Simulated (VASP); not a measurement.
# BaZrO3 (Pm-3m) in VASP: further runs

One crystal, BaZrO3, is run at these levels: PBE, HSE06, r2SCAN; tasks: relaxation of cell and atoms, electrostatic potential.

Program: VASP 6.6.1. These are calculated values, not measurements. Logs are shortened: lines on timing, memory, paths and dates and some standing lists are left out, and cuts for length are marked.

## (1) Starting point

It takes space group Pm-3m (No. 221, cubic). The conventional cell has a = 4.200 Å, b = 4.200 Å, c = 4.200 Å, α = 90.00°, β = 90.00°, γ = 90.00°. Ba (site symmetry m-3m) is surrounded by 12 O at 2.97 Å. Around Zr (site symmetry m-3m) lie 6 O at 2.10 Å. O (site symmetry 4/mmm) is surrounded by 2 Zr at 2.10 Å.

The cell was built by a generator and needn't be a form met in nature.

## (2) Relaxation of cell and atoms, PBE

INCAR

```
SYSTEM = BaZrO3
PREC = Accurate
ENCUT = 600
EDIFF = 1E-6
ISMEAR = 0
SIGMA = 0.02
LREAL = .False.
LASPH = .True.
NELM = 120
ALGO = Normal
ISIF = 3
LWAVE = .False.
LCHARG = .False.
GGA = PE
IBRION = 2
NSW = 40
EDIFFG = -0.005
```

KPOINTS

```
regular mesh
0
Gamma
  6 6 6
  0 0 0
```

POSCAR

```
BaZrO3
1.0
    4.2000000000      0.0000000000      0.0000000000
    0.0000000000      4.2000000000      0.0000000000
    0.0000000000      0.0000000000      4.2000000000
Ba Zr O
1 1 3
Direct
    0.0000000000      0.0000000000      0.0000000000
    0.5000000000      0.5000000000      0.5000000000
    0.5000000000      0.5000000000      0.0000000000
    0.0000000000      0.5000000000      0.5000000000
    0.5000000000      0.0000000000      0.5000000000
```

Potentials or basis: VASP PAW PBE potentials, release 64 (Ba_sv, Zr_sv, O).

Run with:

```console
cat potpaw_PBE.64/Ba_sv/POTCAR potpaw_PBE.64/Zr_sv/POTCAR potpaw_PBE.64/O/POTCAR > POTCAR
mpirun -np 1 vasp_std > vasp.out
```

OUTCAR:

```text
SYSTEM = BaZrO3
   PREC = Accurate
   ENCUT = 600
   EDIFF = 1E-6
   ISMEAR = 0
   LREAL = .False.
   LASPH = .True.
   NELM = 120
   ISIF = 3
   GGA = PE
   IBRION = 2
   NSW = 40
   EDIFFG = -0.005

 ion  position               nearest neighbor table
   1  0.000  0.000  0.000-   3 2.97   4 2.97   5 2.97   4 2.97   5 2.97   3 2.97   4 2.97   4 2.97
                             3 2.97   5 2.97   5 2.97   3 2.97   2 3.64   2 3.64   2 3.64   2 3.64
   2  0.500  0.500  0.500-   3 2.10   4 2.10   5 2.10   3 2.10   5 2.10   4 2.10   1 3.64   1 3.64
                             1 3.64   1 3.64   1 3.64   1 3.64   1 3.64   1 3.64
   3  0.500  0.500  0.000-   2 2.10   2 2.10   1 2.97   1 2.97   1 2.97   1 2.97
   4  0.000  0.500  0.500-   2 2.10   2 2.10   1 2.97   1 2.97   1 2.97   1 2.97
   5  0.500  0.000  0.500-   2 2.10   2 2.10   1 2.97   1 2.97   1 2.97   1 2.97

  LATTYP: Found a simple cubic cell.
 ALAT       =     4.2000000000

  Lattice vectors:

 A1 = (   4.2000000000,   0.0000000000,   0.0000000000)
 A2 = (   0.0000000000,   4.2000000000,   0.0000000000)
 A3 = (   0.0000000000,   0.0000000000,   4.2000000000)

Analysis of symmetry for initial positions (statically):
=====================================================================
 Subroutine PRICEL returns:
 Original cell was already a primitive cell.

 Routine SETGRP: Setting up the symmetry group for a
 simple cubic supercell.

 Subroutine GETGRP returns: Found 48 space group operations
 (whereof 48 operations were pure point group operations)
 out of a pool of 48 trial point group operations.

The static configuration has the point symmetry O_h .

Analysis of symmetry for dynamics (positions and initial velocities):
=====================================================================
 Subroutine PRICEL returns:
 Original cell was already a primitive cell.

 Routine SETGRP: Setting up the symmetry group for a
 simple cubic supercell.

 Subroutine GETGRP returns: Found 48 space group operations
 (whereof 48 operations were pure point group operations)
 out of a pool of 48 trial point group operations.

The dynamic configuration has the point symmetry O_h .

 Subroutine INISYM returns: Found 48 space group operations
 (whereof 48 operations are pure point group operations),
 and found     1 'primitive' translations

----------------------------------------------------------------------------------------

                                     Primitive cell

  volume of cell :      74.0880

  direct lattice vectors                    reciprocal lattice vectors
     4.200000000  0.000000000  0.000000000     0.238095238  0.000000000  0.000000000
     0.000000000  4.200000000  0.000000000     0.000000000  0.238095238  0.000000000
     0.000000000  0.000000000  4.200000000     0.000000000  0.000000000  0.238095238

  length of vectors
     4.200000000  4.200000000  4.200000000     0.238095238  0.238095238  0.238095238

  position of ions in fractional coordinates (direct lattice)
     0.000000000  0.000000000  0.000000000
     0.500000000  0.500000000  0.500000000
     0.500000000  0.500000000  0.000000000
     0.000000000  0.500000000  0.500000000
     0.500000000  0.000000000  0.500000000

  ion indices of the primitive-cell ions
   primitive index   ion index
                 1           1
                 2           2
                 3           3
                 4           4
                 5           5

----------------------------------------------------------------------------------------

 KPOINTS: regular mesh

Automatic generation of k-mesh.
 Grid dimensions read from file:
 generate k-points for:    6    6    6

 Generating k-lattice:

  Cartesian coordinates                     Fractional coordinates (reciprocal lattice)
     0.039682540  0.000000000  0.000000000     0.166666667  0.000000000  0.000000000
     0.000000000  0.039682540  0.000000000     0.000000000  0.166666667  0.000000000
     0.000000000  0.000000000  0.039682540     0.000000000  0.000000000  0.166666667

  Length of vectors
     0.039682540  0.039682540  0.039682540

  Shift w.r.t. Gamma in fractional coordinates (k-lattice)
     0.000000000  0.000000000  0.000000000

 Subroutine IBZKPT returns following result:
 ===========================================

 Found     20 irreducible k-points:

 Following reciprocal coordinates:
            Coordinates               Weight
  0.000000  0.000000  0.000000      1.000000
  0.166667  0.000000  0.000000      6.000000
  0.333333  0.000000  0.000000      6.000000
  0.500000  0.000000  0.000000      3.000000
  0.166667  0.166667  0.000000     12.000000
  0.333333  0.166667  0.000000     24.000000
[... 12 lines left out ...]
  0.500000  0.500000  0.333333      6.000000
  0.500000  0.500000  0.500000      1.000000
   k-points           NKPTS =     20   k-points in BZ     NKDIM =     20   number of bands    NBANDS=     24
   number of dos      NEDOS =    301   number of ions     NIONS =      5
   total plane-waves  NPLWV =  46656
   dimension x,y,z NGX =    36 NGY =   36 NGZ =   36
   dimension x,y,z NGXF=    72 NGYF=   72 NGZF=   72
   ions per type =               1   1   3
   NGX,Y,Z   is equivalent  to a cutoff of  14.25, 14.25, 14.25 a.u.
   NGXF,Y,Z  is equivalent  to a cutoff of  28.50, 28.50, 28.50 a.u.
 SYSTEM =  BaZrO3
   PREC   = accura    normal or accurate (medium, high low for compatibility)
   ISTART =      0    job   : 0-new  1-cont  2-samecut
   ICHARG =      2    charge: 1-file 2-atom 10-const
   ISPIN  =      1    spin polarized calculation?
   LNONCOLLINEAR =      F non collinear calculations
   LSORBIT =      F    spin-orbit coupling
   LASPH  =      T    aspherical Exc in radial PAW
   ENCUT  =  600.0 eV  44.10 Ry    6.64 a.u.   8.39  8.39  8.39*2*pi/ulx,y,z
   NELM   =    120;   NELMIN=  2; NELMDL= -5     # of ELM steps
   EDIFF  = 0.1E-05   stopping-criterion for ELM
   LREAL  =      F    real-space projection
   EDIFFG = -.5E-02   stopping-criterion for IOM
   NSW    =     40    number of steps for IOM
   IBRION =      2    ionic relax: 0-MD 1-quasi-New 2-CG
   NFREE  =      1    steps in history (QN), initial steepest desc. (CG)
   ISIF   =      3    stress and relaxation
   ISYM   =      2    0-nonsym 1-usesym 2-fastsym
   POTIM  = 0.5000    time-step for ionic-motion
   TEBEG  =    0.0;   TEEND  =   0.0 temperature during run
   PSTRESS=    0.0 pullay stress
   NELECT =      40.0000    total number of electrons
   NUPDOWN=      -1.0000    fix difference up-down
   EMIN   =  10.00;   EMAX   =-10.00  energy-range for DOS
   EFERMI =   0.00;   METHOD = LEGACY
   ISMEAR =     0;   SIGMA  =   0.02  broadening in eV -4-tet -1-fermi 0-gaus
   EFERMI_NEDOS =   21; number of points for ismear=-14 and -15
   IALGO  =     38    algorithm
   IMIX   =      4    mixing-type and parameters
     AMIX     =   0.40;   BMIX     =  1.00
     AMIX_MAG =   1.60;   BMIX_MAG =  1.00
  volume/ion in A,a.u.               =      14.82        99.99
  Fermi-wavevector in a.u.,A,eV,Ry     =   1.333047  2.519094 24.177756  1.777015
  Thomas-Fermi vector in A             =   2.461935
   LORBIT       =      0    0 simple, 1 ext, 2 COOP (PROOUT), +10 PAW based schemes
   GGA     = PE    functional components
   LHFCALC =     F    Hartree Fock is set to
   AEXX    =    0.0000 exact exchange contribution
   IVDW    =     0    specifies the selected vdW correction
   LEPSILON=     F    determine dielectric tensor
   LRPA    =     F    only Hartree local field effects (RPA)
 conjugate gradient relaxation of ions
 non-spin polarized calculation
 Gauss-broadening in eV      SIGMA  =   0.02
  energy-cutoff  :      600.00
  volume of cell :       74.09
 maximum number of plane-waves:      2517
 NGX is ok and might be reduce to    36
   NGX = 17   NGY = 17   NGZ = 17

--------------------------------------- Ionic step        1  -------------------------------------------

 number of electron      40.0000013 magnetization

 Free energy of the ion-electron system (eV)
  ---------------------------------------------------
  ext. energy  EPLUGINS =         0.00000000
  ---------------------------------------------------
  free energy    TOTEN  =       -41.70726720 eV

  energy without entropy =      -41.70726720  energy(sigma->0) =      -41.70726720

------------------------ aborting loop because EDIFF is reached ----------------------------------------

  FORCE on cell =-STRESS in cart. coord.  units (eV):
  Direction    XX          YY          ZZ          XY          YZ          ZX
  --------------------------------------------------------------------------------------
  -------------------------------------------------------------------------------------
  Total        1.7977803      1.7977803      1.7977803     -0.0000000      0.0000000     -0.0000000
  in kB       38.8775888     38.8775888     38.8775888     -0.0000000      0.0000000     -0.0000000
  external PRESSURE =      38.8775888 kB  Pullay stress =       0.0000000 kB
[... 63 lines left out ...]
  energy  without entropy=      -41.7043189226  energy(sigma->0) =      -41.70431892

--------------------------------------- Ionic step        3  -------------------------------------------

 number of electron      40.0000023 magnetization

 Free energy of the ion-electron system (eV)
  ---------------------------------------------------
  ext. energy  EPLUGINS =         0.00000000
  ---------------------------------------------------
  free energy    TOTEN  =       -41.72928332 eV

  energy without entropy =      -41.72928332  energy(sigma->0) =      -41.72928332

 E-fermi :   3.8009     XC(G=0): -10.6149

 val. band max:        3.5687638111   @ k =   0.5000   0.5000   0.5000
 cond. band min:       6.6900748132   @ k =   0.0000   0.0000   0.0000
 fundamental gap:      3.1213110021
 Fermi energy:         3.8008690068

 k-point     1 :       0.0000    0.0000    0.0000
  band No.  band energies     occupation
      1     -43.6438      2.00000
      2     -21.8417      2.00000
      3     -21.7641      2.00000
      4     -21.7641      2.00000
      5     -21.7641      2.00000
      6     -12.7481      2.00000
[... 561 lines left out ...]
  FREE ENERGIE OF THE ION-ELECTRON SYSTEM (eV)
  ---------------------------------------------------
  free  energy   TOTEN  =       -41.7292833206 eV

  energy  without entropy=      -41.7292833206  energy(sigma->0) =      -41.72928332

 reached required accuracy - stopping structural energy minimisation
```

Wall time 77 s (1 thread of Intel Xeon 6975P-C (Granite Rapids), shared host); peak memory 0.24 GiB.

Results:

| Property | Result |
| --- | --- |
| Free energy | -41.7293 eV |
| Relaxed volume | 15.19 Å³/atom |
| Relaxed cell | a = 4.235 Å, b = 4.235 Å, c = 4.235 Å, α = 90.00°, β = 90.00°, γ = 90.00° |
| Space group after relaxing (to 0.05 Å) | Pm-3m (No. 221) |
| Energy gained by relaxing | 4.4 meV/atom |
| Ionic steps | 3 |
| Pressure after relaxing | 0.0 GPa |
| Band gap on the k mesh | 3.12 eV, indirect (least direct gap 3.38 eV) |

Step by step:
| step | energy change (eV) | largest force (eV/Å) | pressure (GPa) | volume (Å³) |
| --- | --- | --- | --- | --- |
| 1 | 0.0000 | 0.0000 | 3.89 | 74.09 |
| 2 | 0.0029 | 0.0000 | -3.78 | 78.01 |
| 3 | -0.0220 | 0.0000 | -0.01 | 75.95 |

Final structure:
```xyz
5
Lattice="4.2350 0.0000 0.0000 0.0000 4.2350 0.0000 0.0000 0.0000 4.2350" Properties=species:S:1:pos:R:3 pbc="T T T"
Ba    0.0000    0.0000    0.0000
Zr    2.1175    2.1175    2.1175
O     2.1175    2.1175    0.0000
O     0.0000    2.1175    2.1175
O     2.1175    0.0000    2.1175
```

Caveat: spin-orbit coupling is left out, which moves the levels of the heavy elements. PBE gaps usually lie below the measured ones, often by a third to a half.

## (3) Electrostatic potential, PBE

This run uses another cell than the first one, of 15.19 Å³/atom, 1.025 times its volume.

INCAR

```
SYSTEM = BaZrO3
PREC = Accurate
ENCUT = 520
EDIFF = 1E-6
ISMEAR = 0
SIGMA = 0.02
LREAL = .FALSE.
LASPH = .TRUE.
NELM = 60
ALGO = Normal
ISIF = 2
LWAVE = .FALSE.
LCHARG = .TRUE.
GGA = PE
LVHAR = .TRUE.
```

KPOINTS

```
Automatic mesh
0
G
  6 6 6
  0 0 0
```

POSCAR

```
BaZrO3                                  
1.0
    4.2349530860      0.0000000000     -0.0000000000
   -0.0000000000      4.2349530860     -0.0000000000
   -0.0000000000      0.0000000000      4.2349530860
  Ba              Zr              O             
     1     1     3
Direct
     0.0000000000000000    0.0000000000000000    0.0000000000000000
     0.5000000000000000    0.5000000000000000    0.5000000000000000
     0.5000000000000000    0.5000000000000000    0.0000000000000000
     0.0000000000000000    0.5000000000000000    0.5000000000000000
     0.5000000000000000    0.0000000000000000    0.5000000000000000
```

Potentials or basis: VASP PAW PBE potentials, release 64 (Ba_sv, Zr_sv, O).

Run with:

```console
cat potpaw_PBE.64/Ba_sv/POTCAR potpaw_PBE.64/Zr_sv/POTCAR potpaw_PBE.64/O/POTCAR > POTCAR
mpirun -np 1 vasp_std > vasp.out
```

It took 28 s on 1 thread of Intel Xeon 6975P-C (Granite Rapids), shared host; peak memory 0.2 GiB.

Results (log left out):

| Item | Value |
| --- | --- |
| Free energy | -41.7253 eV |
| Pressure | 0.1 GPa |
| Band gap on the k mesh | 3.12 eV, indirect (least direct gap 3.38 eV) |

Levels at points of the mesh, in eV from the valence-band top:
```
           k point  band 16  band 17  band 18  band 19  band 20  band 21  band 22  band 23  band 24
(0.00, 0.00, 0.00)    -0.94    -0.94    -0.26    -0.26    -0.26     3.12     3.12     3.12     4.61
(0.50, 0.00, 0.00)    -1.69    -1.69    -1.60    -0.49    -0.49     3.54     5.51     5.51     6.32
(0.50, 0.50, 0.00)    -2.31    -0.93    -0.93    -0.86    -0.07     5.48     5.48     6.27     6.31
(0.50, 0.50, 0.50)    -2.52    -2.52     0.00     0.00     0.00     5.86     5.86     5.86     6.73
```

Caveat: spin-orbit coupling is left out, which moves the levels of the heavy elements.

## (4) Electrostatic potential, PBE, non-collinear spin, zero start, spin-orbit coupling

This run uses another cell than the first one, of 15.19 Å³/atom, 1.025 times its volume.

Changes to INCAR since step 3:

```diff
@@ -13,2 +13,8 @@
 LCHARG = .TRUE.
+LNONCOLLINEAR = .TRUE.
+MAGMOM = 0 0 0 0 0 0 0 0 0 0 0 0 0 0 0
+LORBIT = 11
+LSORBIT = .TRUE.
+GGA_COMPAT = .FALSE.
+LMAXMIX = 4
 GGA = PE
```

KPOINTS is that of step 3.

POSCAR is that of step 3.

Run with:

```console
cat potpaw_PBE.64/Ba_sv/POTCAR potpaw_PBE.64/Zr_sv/POTCAR potpaw_PBE.64/O/POTCAR > POTCAR
mpirun -np 1 vasp_ncl > vasp.out
```

Wall time 2.2 min (1 thread of Intel Xeon 6975P-C (Granite Rapids), shared host); peak memory 0.37 GiB.

Results (log left out):

* Free energy: -41.9842 eV
* Pressure: 0.1 GPa
* Net moment: 0.00 μB per cell
* Valence electrons inside the program's atomic spheres: Ba 7.88; Zr 9.66; O 5.03

Moments on the atoms (μB; x, y, z):
```
Ba  0.00 0.00 0.00
Zr  0.00 0.00 0.00
O   0.00 0.00 0.00
O   0.00 0.00 0.00
O   0.00 0.00 0.00
```

[end of part 1 of 2]
